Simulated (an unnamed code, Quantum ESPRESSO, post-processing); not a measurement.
# honeycomb ZnO, 1 layer in a field-effect set-up, part 4 of 7

Wanted: induced charge and band edges of honeycomb ZnO, 1 layer beside a charged plate.

Quantum ESPRESSO 7.5; plane-wave DFT, PBE, GBRV ultrasoft pseudopotentials; geometry by the unnamed code with PAW datasets.

So far. Step 3 (Self-consistent run: neutral sheet, no gate): The run needed 16 iterations to bring the estimated error under 1e-07 Ry. Step 6 (Band structure: neutral sheet, no gate): Along this path the valence top lies at Γ and the conduction bottom at Γ.

## (7) Self-consistent run: charge -0.0375 e against a gate

gate = .true. adds a charged plate at zgate that balances tot_charge; a barrier (block_1 to block_2, block_height) keeps the electrons off it, and dipfield leaves the far side free of field. Negative tot_charge adds electrons. The total energies that the log prints beside a gate are not used here.

The input, g1.in:

```
&control
  prefix = 'g1'
  outdir = './out'
  pseudo_dir = './pseudo'
  calculation = 'scf'
  tprnfor = .true.
  tefield = .true.
  dipfield = .true.
  gate = .true.
/
&system
  ibrav = 0
  nat = 2
  ntyp = 2
  ecutwfc = 40
  ecutrho = 200
  occupations = 'smearing'
  smearing = 'fd'
  degauss = 0.004
  edir = 3
  emaxpos = 0.251636
  eopreg = 0.01
  eamp = 0.0
  zgate = 0.263636
  block = .true.
  block_1 = 0.172727
  block_2 = 0.354545
  block_height = 2.0
  tot_charge = -0.0375
  nbnd = 19
/
&electrons
  conv_thr = 1e-07
  mixing_beta = 0.4
  electron_maxstep = 120
  mixing_mode = 'local-TF'
  startingpot = 'file'
/
ATOMIC_SPECIES
  O   15.9990  o_pbe_v1.2.uspp.F.UPF
  Zn  65.3800  zn_pbe_v1.uspp.F.UPF
CELL_PARAMETERS angstrom
  3.27764991875908 0.00000000000000 -0.00000000000000
  -1.63882495937954 2.83852809435737 -0.00000000000000
  -0.00000000000000 -0.00000000000000 22.00000000000000
ATOMIC_POSITIONS crystal
  O   0.666666666667 0.333333333333 0.500000046269
  Zn  0.333333333333 0.666666666667 0.499999953731
K_POINTS automatic
  12 12 1 0 0 0
```

On the command line:

```
$ cp -r out/g0.save out/g1.save
$ OMP_NUM_THREADS=1 mpirun -n 4 pw.x -nk 4 -in g1.in > g1.out
```

Log:

```text
[banner, memory and clock lines left out]
Program PWSCF v.7.5 starts
[citation notice left out]

[...]
Message from routine setup:
[...]
bravais-lattice index     =            0
     lattice parameter (alat)  =       6.1939  a.u.
     unit-cell volume          =    1381.2588 (a.u.)^3
     number of atoms/cell      =            2
     number of atomic types    =            2
     number of electrons       =        26.04
     number of Kohn-Sham states=           19
     kinetic-energy cutoff     =      40.0000  Ry
     charge density cutoff     =     200.0000  Ry
     scf convergence threshold =      1.0E-07
     mixing beta               =       0.4000
     number of iterations used =            8  local-TF  mixing
     Exchange-correlation= SLA  PW   PBE  PBE
                           (   1   4   3   4   0   0   0)

[...]
PseudoPot. # 1 for O  read from file:
     ./pseudo/o_pbe_v1.2.uspp.F.UPF
     Pseudo is Ultrasoft + core correction, Zval =  6.0
     Generated by new atomic code, or converted to UPF format
     Using radial grid of  737 points,  5 beta functions with:
                l(1) =   0
                l(2) =   0
                l(3) =   1
                l(4) =   1
                l(5) =   2
     Q(r) pseudized with  8 coefficients,  rinner =    0.900   0.900   0.900
                                                       0.900   0.900

     PseudoPot. # 2 for Zn read from file:
     ./pseudo/zn_pbe_v1.uspp.F.UPF
     Pseudo is Ultrasoft, Zval = 20.0
     Generated by new atomic code, or converted to UPF format
     Using radial grid of  943 points,  6 beta functions with:
                l(1) =   0
                l(2) =   0
                l(3) =   1
                l(4) =   1
                l(5) =   2
                l(6) =   2
     Q(r) pseudized with  8 coefficients,  rinner =    1.100   1.100   1.100
                                                       1.100   1.100

     atomic species   valence    mass     pseudopotential
     O                 6.00    15.99900     O ( 1.00)
     Zn               20.00    65.38000     Zn( 1.00)

      6 Sym. Ops. (no inversion) found

                                    s                        frac. trans.

      isym =  1     identity

 cryst.   s( 1) = (     1          0          0      )
                  (     0          1          0      )
                  (     0          0          1      )

 cart.    s( 1) = (  1.0000000  0.0000000  0.0000000 )
                  (  0.0000000  1.0000000  0.0000000 )
                  (  0.0000000  0.0000000  1.0000000 )

      isym =  2     120 deg rotation - cryst. axis [0,0,1]

 cryst.   s( 2) = (     0          1          0      )
                  (    -1         -1          0      )
                  (     0          0          1      )

 cart.    s( 2) = ( -0.5000000 -0.8660254  0.0000000 )
                  (  0.8660254 -0.5000000  0.0000000 )
                  (  0.0000000  0.0000000  1.0000000 )

      isym =  3     120 deg rotation - cryst. axis [0,0,-1]

 cryst.   s( 3) = (    -1         -1          0      )
                  (     1          0          0      )
                  (     0          0          1      )

 cart.    s( 3) = ( -0.5000000  0.8660254  0.0000000 )
                  ( -0.8660254 -0.5000000  0.0000000 )
                  (  0.0000000  0.0000000  1.0000000 )

      isym =  4     inv. 180 deg rotation - cart. axis [1,0,0]

 cryst.   s( 4) = (    -1          0          0      )
                  (     1          1          0      )
                  (     0          0          1      )

 cart.    s( 4) = ( -1.0000000  0.0000000  0.0000000 )
                  (  0.0000000  1.0000000  0.0000000 )
                  (  0.0000000  0.0000000  1.0000000 )

      isym =  5     inv. 180 deg rotation - cryst. axis [0,1,0]

 cryst.   s( 5) = (     1          1          0      )
                  (     0         -1          0      )
                  (     0          0          1      )

 cart.    s( 5) = (  0.5000000  0.8660254  0.0000000 )
                  (  0.8660254 -0.5000000  0.0000000 )
                  (  0.0000000  0.0000000  1.0000000 )

      isym =  6     inv. 180 deg rotation - cryst. axis [1,1,0]

 cryst.   s( 6) = (     0         -1          0      )
                  (    -1          0          0      )
                  (     0          0          1      )

 cart.    s( 6) = (  0.5000000 -0.8660254  0.0000000 )
                  ( -0.8660254 -0.5000000  0.0000000 )
                  (  0.0000000  0.0000000  1.0000000 )

[...]
number of k points=    19  Fermi-Dirac smearing, width (Ry)=  0.0040
[...]
Dense  grid:    65839 G-vectors     FFT dimensions: (  27,  27, 192)

     Smooth grid:    47267 G-vectors     FFT dimensions: (  25,  25, 180)

     Adding charged plate to compensate the charge of the system - add_gatefield
     see PRB 89, 245406 (2014), works only for 2D systems perpendicular to z
                                i.e. 3rd lattice vector is (0,0,c)

        prefactor of the potential in [Ha a.u.]:    -0.007092
               position of the gate within cell:     0.26364
         ion-gate + gate-gate contribution to the total energy:    -2.763576
                         gate-gate contribution:     0.001843

        Adding potential to prevent charge spilling into region of the gate
[...]
Dipole               -0.2598 Ry au,         -0.6604 Debye
[...]
total energy              =    -496.44109747 Ry
     estimated scf accuracy    <       0.00013653 Ry

     iteration #  5     ecut=    40.00 Ry     beta= 0.40
[...]
[...]
------------------
[...]
negative rho (up, down):  4.032E-03 0.000E+00

[...]
Dipole               -0.2590 Ry au,         -0.6583 Debye
[...]
total energy              =    -496.44109704 Ry
     estimated scf accuracy    <       0.00006326 Ry

     iteration #  6     ecut=    40.00 Ry     beta= 0.40
[...]
[...]
------------------
[...]
negative rho (up, down):  2.499E-03 0.000E+00

[...]
Dipole               -0.2551 Ry au,         -0.6484 Debye
[...]
total energy              =    -496.44104507 Ry
     estimated scf accuracy    <       0.00005342 Ry

[...]
iteration # 10     ecut=    40.00 Ry     beta= 0.40
[...]
[...]
------------------
[...]
negative rho (up, down):  8.384E-04 0.000E+00

[...]
Dipole               -0.2954 Ry au,         -0.7508 Debye
[...]
total energy              =    -496.44099186 Ry
     estimated scf accuracy    <       0.00000735 Ry

     iteration # 11     ecut=    40.00 Ry     beta= 0.40
[...]
[...]
------------------
[...]
negative rho (up, down):  7.956E-04 0.000E+00

[...]
Dipole               -0.2955 Ry au,         -0.7510 Debye
[...]
total energy              =    -496.44099336 Ry
     estimated scf accuracy    <       0.00000015 Ry

     iteration # 12     ecut=    40.00 Ry     beta= 0.40
[...]
[...]
------------------
[...]
negative rho (up, down):  7.010E-04 0.000E+00

[...]
Dipole               -0.2957 Ry au,         -0.7516 Debye
[...]
total energy              =    -496.44099352 Ry
     estimated scf accuracy    <       0.00000015 Ry

     iteration # 13     ecut=    40.00 Ry     beta= 0.40
[...]
[...]
------------------
[...]
negative rho (up, down):  6.970E-04 0.000E+00

[...]
Dipole               -0.2958 Ry au,         -0.7519 Debye
[...]
End of self-consistent calculation

          k = 0.0000 0.0000 0.0000 (  5951 PWs)   bands (ev):

  -127.1416 -81.4803 -81.2540 -81.2540 -20.8332  -9.5413  -9.5413  -8.1225
    -8.1039  -8.1039  -5.9583  -3.3815  -3.3815  -1.7451   1.1918   1.7328
     2.3212   3.0716   4.0816

     occupation numbers
     1.0000   1.0000   1.0000   1.0000   1.0000   1.0000   1.0000   1.0000
     1.0000   1.0000   1.0000   1.0000   1.0000   0.9983   0.0000   0.0000
     0.0000   0.0000   0.0000

          k = 0.0000 0.0962 0.0000 (  5913 PWs)   bands (ev):

  -127.1416 -81.4803 -81.2541 -81.2540 -20.8014  -9.5540  -9.4948  -8.1588
    -8.1139  -8.1066  -5.8385  -3.7842  -3.5008  -1.3463   1.2796   1.8513
     2.4372   3.2042   4.2210

     occupation numbers
     1.0000   1.0000   1.0000   1.0000   1.0000   1.0000   1.0000   1.0000
     1.0000   1.0000   1.0000   1.0000   1.0000   0.2836   0.0000   0.0000
     0.0000   0.0000   0.0000

[...]
the Fermi energy is    -1.3967 ev

!    total energy              =    -496.44099355 Ry
     estimated scf accuracy    <       0.00000007 Ry
     smearing contrib. (-TS)   =      -0.00019951 Ry
     internal energy E=F+TS    =    -496.44079403 Ry

     The total energy is F=E-TS. E is the sum of the following terms:
     one-electron contribution =   -1946.90137635 Ry
     hartree contribution      =     973.29747040 Ry
     xc contribution           =     -49.53934771 Ry
     ewald contribution        =     529.46523973 Ry
     electric field correction =       0.00079610 Ry
     gate field correction     =      -2.76357621 Ry

     convergence has been achieved in  13 iterations

     negative rho (up, down):  6.970E-04 0.000E+00

     Forces acting on atoms (cartesian axes, Ry/au):

     atom    1 type  1   force =     0.00000000    0.00000000   -0.00446168
     atom    2 type  2   force =     0.00000000    0.00000000    0.00446168
     The non-local contrib.  to forces
     atom    1 type  1   force =     0.00000000    0.00000000   -0.03318452
     atom    2 type  2   force =     0.00000000   -0.00000000   -0.00917229
     The ionic contribution  to forces
     atom    1 type  1   force =    -0.00000000    0.00000000    0.00008156
     atom    2 type  2   force =     0.00000000   -0.00000000   -0.00008156
     The local contribution  to forces
     atom    1 type  1   force =    -0.00000000    0.00000000   -0.04865316
     atom    2 type  2   force =     0.00000000   -0.00000000   -0.24299908
     The core correction contribution to forces
     atom    1 type  1   force =    -0.00000000    0.00000000    0.00025053
     atom    2 type  2   force =     0.00000000    0.00000000    0.00000000
     The Hubbard contrib.    to forces
     atom    1 type  1   force =     0.00000000    0.00000000    0.00000000
     atom    2 type  2   force =     0.00000000    0.00000000    0.00000000
     The SCF correction term to forces
     atom    1 type  1   force =     0.00000000   -0.00000000   -0.00014206
     atom    2 type  2   force =    -0.00000003    0.00000002   -0.00052695

     Gate contribution to forces:
     atom    1 type  1   force =     0.00000000    0.00000000    0.04487180
     atom    2 type  2   force =     0.00000000    0.00000000    0.14957273

     Total force =     0.006310     Total SCF correction =     0.000546

[...]
```

This step gave:

```
Fermi energy : -1.397 eV
```

Routines nest. By routine:

```tsv
routine	calls
PWSCF	1
electrons	1
c_bands	13
cegterg	65
h_psi	388
fftw	8323
vloc_psi	388
mix_rho	13
sum_band	13
ffts	1503
sum_band:loo	13
addusdens	13
newd	14
v_of_rho	14
```

The run needed 13 iterations to bring the estimated error under 1e-07 Ry.

## (8) Valence density

The input, g1.rho.in:

```
&inputpp
  prefix = 'g1'
  outdir = './out'
  filplot = 'g1.rho.dat'
  plot_num = 0
/
```

On the command line:

```
$ OMP_NUM_THREADS=1 mpirun -n 4 pp.x -in g1.rho.in > g1.rho.out
```

This step gave:

- electrons by integration: 26.04 e

The density integrates to 26.038 electrons, as the 26.04 of the input ask.

## (9) Electrostatic potential

The potential should show the barrier, the kink at the plate, the step of the dipole correction and a flat far side.

The input, g1.pot.in:

```
&inputpp
  prefix = 'g1'
  outdir = './out'
  filplot = 'g1.pot.dat'
  plot_num = 11
/
```

On the command line:

```
$ OMP_NUM_THREADS=1 mpirun -n 4 pp.x -in g1.pot.in > g1.pot.out
```

Log:

```text
[banner, memory and clock lines left out]
Program POST-PROC v.7.5 starts
[citation notice left out]

[...]
./out/g1.save/

[...]
negative rho (up, down):  6.970E-04 0.000E+00

     Adding external electric field

     Computed dipole along edir(3) :
        Dipole               -0.2958 Ry au,         -0.7519 Debye
        Dipole field         -0.0027 Ry au,

        Potential amp.        0.2215 Ry
        Total length         41.1582 bohr

     Calling punch_plot, plot_num =  11

     Adding external electric field

     Computed dipole along edir(3) :
        Dipole               -0.2958 Ry au,         -0.7519 Debye
        Dipole field         -0.0027 Ry au,

        Potential amp.        0.2215 Ry
        Total length         41.1582 bohr

     Writing data to file  g1.pot.dat
     Message from routine chdens:
     namelist plot not found or invalid, exiting
```

Electrostatic potential energy of an electron, with the sawtooth; zero at the Fermi level. Table of potential energy, planar mean by z:

z (Å), potential energy, planar mean (eV) and a bar from the least value:
```
        0        3.3 #############
        1        3.3 #############
        2        3.3 #############
        3        3.3 #############
        4       28.1 ############################
        5       30.6 ##############################
        6       27.7 ############################
        7       28.4 #############################
        8        1.9 ############
        9        2.5 ############
       10        1.2 ############
       11      -17.1 
       12        1.3 ############
       13        3.2 #############
       14        3.3 #############
       15        3.3 #############
       16        3.3 #############
       17        3.3 #############
       18        3.3 #############
       19        3.3 #############
       20        3.3 #############
       21        3.3 #############
```

## (10) Induced charge

The planar mean oscillates, so the rows of the table below give means over windows of 0.5 Å about each position, cut where the curve ends. Its maxima inside the range that stand out by 2 % of the span (Å: e/Å³): 9.97: 0.00289, 11.11: 6.6e-4, 12.72: 2.1e-4. Its minima: 10.77: 7.8e-5, 11.57: -5.0e-4.

The planar mean by z; means over each step:

z (Å), planar mean (e/Å³) and a bar from the least value:
```
      5.5    0.00000 ##
      6.0    0.00000 ##
      6.5    0.00000 ##
      7.0   -0.00001 ##
      7.5   -0.00003 ##
      8.0    0.00006 ###
      8.5    0.00036 ######
      9.0    0.00097 ############
      9.5    0.00200 ######################
     10.0    0.00277 ##############################
     10.5    0.00131 ###############
     11.0    0.00043 #######
     11.5   -0.00023 
     12.0   -0.00015 #
     12.5    0.00017 ####
     13.0    0.00018 ####
     13.5    0.00012 ###
     14.0    0.00006 ###
     14.5    0.00003 ###
     15.0    0.00001 ##
     15.5    0.00001 ##
     16.0    0.00000 ##
     16.5    0.00000 ##
     17.0    0.00000 ##
     17.5    0.00000 ##
```

Running integral, electrons below z against z:

```tsv
z (Å)	running integral, electrons below z (e/Å²)
6	-3.1e-7
7	-5.0e-6
8	-1.4e-5
9	4.4e-4
10	0.00253
11	0.00382
12	0.00374
13	0.00388
14	0.00400
15	0.00402
16	0.00403
17	0.00403
18	0.00403
19	0.00403
20	0.00403
21	0.00403
```

[end of part 4 of 7]

[Logs are printed without paths, hosts, clocks, repeated set-up lines and the standing remarks that a program may print on its own settings, such as how far it seeks lower states.]

[Hosts, paths, dates, database ids (printed as entryN), source tags and the programs' standing remarks are cut or masked in the printed files.]

[Maps of the electrostatic potential energy from the unnamed code leave out the sawtooth potential of an applied field or a dipole correction, so their vacuum need not be flat; planar profiles and work functions include it.]
